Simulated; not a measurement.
All numbers below come from DFT PBE, scalar-relativistic, plane waves, PAW. Settings: cutoff 420 eV, Γ-centred meshes spaced at most about 0.3 Å⁻¹, and about 0.25 Å⁻¹ or finer for metals (2π included), Gaussian smearing. Spin is collinear.

Temperature and zero-point effects are left out.

Compare these two cells of Al2CrN3, each relaxed at this level.

A. (parallel moments up to 2.3 μB)

```
Al Cr N
1.0
    -1.45368    1.45368    6.16718
     1.45368   -1.45368    6.16718
     1.45368    1.45368   -6.16718
Al Cr N
2 1 3
Direct
  0.66645 0.66645 0.00000
  0.33355 0.33355 0.00000
  0.00000 0.00000 0.00000
  0.16866 0.16866 0.00000
  0.83134 0.83134 0.00000
  0.50000 0.50000 0.00000
```

B. (parallel moments up to 2.4 μB)

```
Al Cr N
1.0
     2.90956    0.00000    0.00000
    -1.45478    2.51975    0.00000
     0.00000    0.00000    7.12884
Al Cr N
2 1 3
Direct
  0.33333 0.66667 0.16511
  0.66667 0.33333 0.83489
  0.00000 0.00000 0.50000
  0.66667 0.33333 0.32608
  0.33333 0.66667 0.67392
  0.00000 0.00000 0.00000
```

Task: Which arrangement of the elements on these sites is preferred, and by what margin?

Result: They are level within the accuracy (under 1 meV/atom apart). The two share one framework of sites and differ in which element sits where. A has Al and Cr ordered on rock salt sites, space group I4/mmm (No. 139), 8.7 Å³/atom and no gap on its mesh; B has Al and Cr ordered on rock salt sites, space group P-3m1 (No. 164), 8.7 Å³/atom and no gap. Counting N atoms around Al and Cr (those within 1.25 times the shortest such distance or 1.15 times the sum of covalent radii, 1.27 where that leaves under three), A and B both have Al 6, Cr 6. In A, Al is surrounded by 6 N at 2.03–2.06 Å; Cr is surrounded by 6 N at 2.06–2.08 Å; N on a site of symmetry 4mm is surrounded by 5 Al at 2.03–2.06 Å and 1 Cr at 2.08 Å; 1 more site not described. In B, Al has 6 N at 2.03–2.05 Å; Cr has 6 N at 2.09 Å; around N on a site of symmetry 3m lie 3 Al at 2.03 Å and 3 Cr at 2.09 Å; 1 more site not described. Both come from invented guesses. The lowest form computed isn't among them: it has Al and Cr ordered on zinc blende sites, space group P3m1 (No. 156), 10.8 Å³/atom and lies 53 meV/atom below the best shown.

The k mesh leaves some 4 meV/atom of noise in the energy of each metallic cell. The magnetic state reached may not be the lowest. Cells relaxed within their symmetry can be saddle points.
